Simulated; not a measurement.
YbI$_{2}$: from a first guess to the relaxed fluorite type

First guess:

```xyz
3
Lattice="0.0000 3.5090 3.5090 3.5090 0.0000 3.5090 3.5090 3.5090 0.0000" Properties=species:S:1:pos:R:3 pbc="T T T"
Yb    0.0000    0.0000    0.0000
I     1.7545    1.7545    1.7545
I     5.2635    5.2635    5.2635
```

Computed with an electronic-structure code, DFT, PBE, PAW with the program's default frozen-core files, scalar-relativistic.

Cell and atoms relax within the symmetry of the start on a 9×9×9 k mesh with 0.05 eV Fermi–Dirac smearing.

The start is built from a prototype, known or not as a phase of this compound; the cutoff is 420 eV.

Semilocal functionals without a Hubbard term describe localised f shells poorly; where the shell is localised, the real material differs.

No spin–orbit coupling, which matters for the heavy atoms here.

**Question.** What is the pressure of the first guess?

**Answer.** 15.77 GPa.

**Question.** What does it relax to?

**Answer.** a = 7.796 Å, b = 7.796 Å, c = 7.796 Å, α = 90.00°, β = 90.00°, γ = 90.00° (conventional cell), 39.48 Å³ per atom:
```cif
data_structure
_symmetry_space_group_name_H-M 'Fm-3m'
_symmetry_Int_Tables_number 225
_cell_length_a 7.7958
_cell_length_b 7.7958
_cell_length_c 7.7958
_cell_angle_alpha 90.000
_cell_angle_beta 90.000
_cell_angle_gamma 90.000
_cell_volume 473.78
loop_
_atom_site_label
_atom_site_type_symbol
_atom_site_symmetry_multiplicity
_atom_site_Wyckoff_symbol
_atom_site_fract_x
_atom_site_fract_y
_atom_site_fract_z
_atom_site_occupancy
Yb1 Yb 4 a 0.00000 0.00000 0.00000 1
I1 I 8 c 0.25000 0.75000 0.75000 1
```

**Question.** How much energy does the relaxation release?

**Answer.** 396 meV/atom.

Cost: the run behind this (3 atoms in its input) needed 78 s (wall time) on one thread of Arm Neoverse V1, with a peak memory of 0.46 GiB. The command was `dft run input.yaml --threads 1 --pin off --max-ram 3072MiB --backend cpu --events-out ev --progress --plain --runs-dir out`. The host was shared, and the program was a development build.
